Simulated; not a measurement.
ZnGeAs2 as one 8-atom ordering (R3m) on the zincblende lattice: a relaxation of cell and atoms (r2SCAN+rVV10). The starting cell comes from a relaxation with PBEsol.

```yaml
crystal:
  lattice:
    - [2.019913416, 1.1661975544, 12.9306087504]
    - [-2.019913416, 1.1661975544, 12.9306087504]
    - [0.0, -2.3323951089, 12.9306087504]
  atoms:
    - { symbol: Zn, position: [0.992740455, -0.007259545, -0.007259545] }
    - { symbol: Zn, position: [0.2493014669, 0.2493014669, 0.2493014669] }
    - { symbol: Ge, position: [0.5060475299, 0.5060475299, 0.5060475299] }
    - { symbol: Ge, position: [0.7498144347, 0.7498144347, 0.7498144347] }
    - { symbol: As, position: [0.3121948469, 0.3121948469, 0.3121948469] }
    - { symbol: As, position: [0.5673457439, 0.5673457439, 0.5673457439] }
    - { symbol: As, position: [0.8141532352, 0.8141532352, 0.8141532352] }
    - { symbol: As, position: [0.0584022875, 0.0584022875, 0.0584022875] }
kpoints:
  mp_grid: { grid: [6, 6, 6] }
hamiltonian:
  xc: r2scan
  dispersion: rvv10
scf:
  occupations: { method: fermi_dirac, width: 0.03 }
relax:
  f_tol: 0.01
  cell: {}
  max_steps: 120
```

The trajectory has 5 recorded frames, each with fractional positions and then forces in eV/Å along x, y and z. The last, and any step after a large change of cell, is solved on a basis re-selected at its cell; pressure is positive in compression.

Step 1: energy 0.0 meV/atom from step 1, largest force component 0.236 eV/Å, pressure -0.12 GPa; a = 13.139 Å, b = 13.139 Å, c = 13.139 Å, α = 17.69°, β = 17.69°, γ = 17.69°
```
Zn 0.9927 0.9927 0.9927     0.000   0.000  -0.059
Zn 0.2493 0.2493 0.2493     0.000   0.000   0.065
Ge 0.5060 0.5060 0.5060     0.000   0.000   0.131
Ge 0.7498 0.7498 0.7498     0.000   0.000   0.000
As 0.3122 0.3122 0.3122     0.000   0.000  -0.011
As 0.5673 0.5673 0.5673     0.000   0.000  -0.236
As 0.8142 0.8142 0.8142     0.000   0.000  -0.051
As 0.0584 0.0584 0.0584     0.000   0.000   0.161
```

Problem. How does the relaxation go on, and where does it end?

Solution.
Step 2: energy -0.7 meV/atom from step 1, largest force component 0.083 eV/Å, pressure -0.02 GPa; a = 13.161 Å, b = 13.161 Å, c = 13.161 Å, α = 17.64°, β = 17.64°, γ = 17.64°
```
Zn 0.9930 0.9930 0.9930     0.000   0.000  -0.041
Zn 0.2493 0.2493 0.2493     0.000   0.000   0.060
Ge 0.5058 0.5058 0.5058     0.000   0.000   0.062
Ge 0.7501 0.7501 0.7501     0.000   0.000   0.020
As 0.3121 0.3121 0.3121     0.000   0.000  -0.032
As 0.5667 0.5667 0.5667     0.000   0.000  -0.083
As 0.8140 0.8140 0.8140     0.000   0.000  -0.006
As 0.0590 0.0590 0.0590     0.000   0.000   0.020
```

Step 3: energy -0.8 meV/atom from step 1, largest force component 0.019 eV/Å, pressure +0.02 GPa; a = 13.177 Å, b = 13.177 Å, c = 13.177 Å, α = 17.60°, β = 17.60°, γ = 17.60°
```
Zn 0.9928 0.9928 0.9928     0.000   0.000  -0.016
Zn 0.2494 0.2494 0.2494     0.000   0.000   0.019
Ge 0.5060 0.5060 0.5060     0.000   0.000  -0.012
Ge 0.7502 0.7502 0.7502     0.000   0.000  -0.012
As 0.3120 0.3120 0.3120     0.000   0.000   0.003
As 0.5664 0.5664 0.5664     0.000   0.000   0.004
As 0.8141 0.8141 0.8141     0.000   0.000   0.006
As 0.0591 0.0591 0.0591     0.000   0.000   0.009
```

Step 4: energy -0.8 meV/atom from step 1, largest force component 0.006 eV/Å, pressure 0.00 GPa; a = 13.180 Å, b = 13.180 Å, c = 13.180 Å, α = 17.60°, β = 17.60°, γ = 17.60°
```
Zn 0.9927 0.9927 0.9927     0.000   0.000  -0.006
Zn 0.2495 0.2495 0.2495     0.000   0.000   0.000
Ge 0.5059 0.5059 0.5059     0.000   0.000  -0.004
Ge 0.7502 0.7502 0.7502     0.000   0.000   0.001
As 0.3120 0.3120 0.3120     0.000   0.000   0.003
As 0.5664 0.5664 0.5664     0.000   0.000   0.003
As 0.8140 0.8140 0.8140     0.000   0.000   0.003
As 0.0591 0.0591 0.0591     0.000   0.000  -0.001
```

Step 5: energy -0.8 meV/atom from step 1, largest force component 0.006 eV/Å, pressure 0.00 GPa; a = 13.180 Å, b = 13.180 Å, c = 13.180 Å, α = 17.60°, β = 17.60°, γ = 17.60°
```
Zn 0.9927 0.9927 0.9927     0.000   0.000  -0.006
Zn 0.2495 0.2495 0.2495     0.000   0.000   0.000
Ge 0.5059 0.5059 0.5059     0.000   0.000  -0.004
Ge 0.7502 0.7502 0.7502     0.000   0.000   0.001
As 0.3120 0.3120 0.3120     0.000   0.000   0.003
As 0.5664 0.5664 0.5664     0.000   0.000   0.003
As 0.8140 0.8140 0.8140     0.000   0.000   0.003
As 0.0591 0.0591 0.0591     0.000   0.000  -0.001
```

The walk took 4 steps, besides SCFs solved again on a fresh basis, and changed the volume by 0.0 %. The last SCF, on a fresh basis, lies 0.8 meV an atom below the first. Final cell: it is trigonal, R3m (No. 160); conventional cell a = 4.033 Å, c = 38.917 Å, 22.84 Å³ an atom. Around Zn lie 4 As at 2.39–2.58 Å; around Zn lie 4 As at 2.41–2.43 Å; around Ge lie 4 As at 2.35–2.53 Å; around Ge lie 4 As at 2.48–2.51 Å; around As lie 4 Zn at 2.39–2.43 Å; around As lie 1 Ge at 2.35 Å and 3 Zn at 2.41 Å; around As lie 4 Ge at 2.48–2.53 Å; around As lie 3 Ge at 2.51 Å and 1 Zn at 2.58 Å.

Command: `dft run input.yaml --threads 4 --pin off --max-ram 4608MiB --backend cpu --events-out ev --progress --plain --runs-dir out`. It took 47 s on 4 threads of AMD EPYC 9R45 96-Core Processor (Zen 5) (shared host), load about 0.3 per core; peak host memory 1.4 GiB.

Spin-unpolarised throughout. Whether this structure exists isn't addressed.
